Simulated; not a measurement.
The numbers come from plane-wave PAW DFT: PBE, no spin polarisation, 420 eV, 4×4×4 Γ-centred k points, cold occupations (width 0.075 eV). Nothing was relaxed.

Computed maps in the lattice plane spanned by b (left to right, 7.36 Å, 22 points from zero) and c (bottom to top, 7.36 Å, 22 points from zero), 60° apart, at height 0.250 along a. The fields are smooth PAW ones with compensation charges, not the true ones near nuclei.

Valence density. Digits on a logarithmic scale: 0 up to 0.03 e/Å³, each further digit a factor of 1.6, 9 from 1.3 e/Å³ up:
```
3455432000013455443333
4567764200013567764333
4679987520014689987533
4589999742013689999743
3579809963102589769864
3368988975201368979974
3246899985300146899975
3124678875300024688865
2101356654200001356654
1000123433100000123433
1111111111000000001111
1234431000001233210000
1356764200013455532000
1468997520013578764200
1479999852014689997520
1369989974113689899742
1147998996312579809863
2125899997411368989974
2102579986410146899975
3100246765310024678765
3211113443210112355654
3332211111111233334443
```

ELF. Ten even steps from '0' (0.01) to '9' (0.89):
```
1467762000004777520000
2689998400026899984100
2799999850027999998510
2799789983006999789840
1599627996003899438982
0289856998300699847995
1048999998500279999997
3016899998510037999997
3001589997400002689987
1000026775100000036764
0000000121000010000220
0135520000001455300000
0489986100015788863000
0699999830027999998500
0599879981017999999840
0299702996006999679982
0069920798202899528996
2018997899500589867997
3002899999500168999997
2000169998300014899986
1000002564100000257764
0123200000001331012221
```

Question: The cell is Rb$_{2}$ZrCl$_{6}$. Which atoms lie within 0.2 Å of this plane, and where (fractions of b and c)?

Answer: Rb at (0.25, 0.25), Cl at (0.77, 0.23), Cl at (0.77, 0.77), Cl at (0.23, 0.77). The whole cell:
```xyz
9
Lattice="0.0000 5.2052 5.2052 5.2052 0.0000 5.2052 5.2052 5.2052 0.0000" Properties=species:S:1:pos:R:3 pbc="T T T"
Zr    0.0000    0.0000    0.0000
Rb    2.6026    2.6026    2.6026
Rb    7.8078    7.8078    7.8078
Cl    2.4465    5.2052    5.2052
Cl    5.2052    2.4465    5.2052
Cl    7.9640    5.2052    5.2052
Cl    5.2052    7.9640    5.2052
Cl    5.2052    5.2052    2.4465
Cl    5.2052    5.2052    7.9640
```

Origin: a known structure type with other elements, at an estimated volume, so it need not be a known compound.

Timing: the run behind this (9 atoms in its input) took 74 s of wall time on one thread (processor not recorded). The program was a development build.
